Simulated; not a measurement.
Is this PN2 structure a true minimum?

Level of theory: DFT PBE, scalar-relativistic, plane waves, PAW. Cutoff 420 eV; k points 10×10×14 on the computed 6-atom cell (Γ-centred); Gaussian smearing, width 0.10 eV; no spin polarisation.

The cell below (6 atoms, P4_2/mnm (No. 136)) is relaxed within its symmetry. It is a trial structure, and others of PN2 can lie lower.

```yaml
crystal:
  lattice:
    - [4.19442, 0.00000, 0.00000]
    - [0.00000, 4.19442, 0.00000]
    - [0.00000, 0.00000, 2.68460]
  atoms:
    - { symbol: P, position: [0.00000, 0.00000, 0.00000] }
    - { symbol: P, position: [0.50000, 0.50000, 0.50000] }
    - { symbol: N, position: [0.30522, 0.30522, 0.00000] }
    - { symbol: N, position: [0.69478, 0.69478, 0.00000] }
    - { symbol: N, position: [0.80522, 0.19478, 0.50000] }
    - { symbol: N, position: [0.19478, 0.80522, 0.50000] }
```

For the test it was strained at random by about 1.5 %, the atoms were moved at random (σ = 0.05 Å), and all was relaxed without symmetry on a coarse k mesh with 0.1 eV smearing.

The k mesh leaves about 4 meV/atom of noise in metals.

Problem. Does it come back?

Solution. It returns to P4_2/mnm (No. 136), within 1 meV/atom of the start's energy. So it is a local minimum, stable against the distortions that fit this cell and this draw; softer or longer ones aren't excluded.

Cost: 3 runs of about 4.3 core-minutes in all, on Arm Neoverse V1 (shared hosts).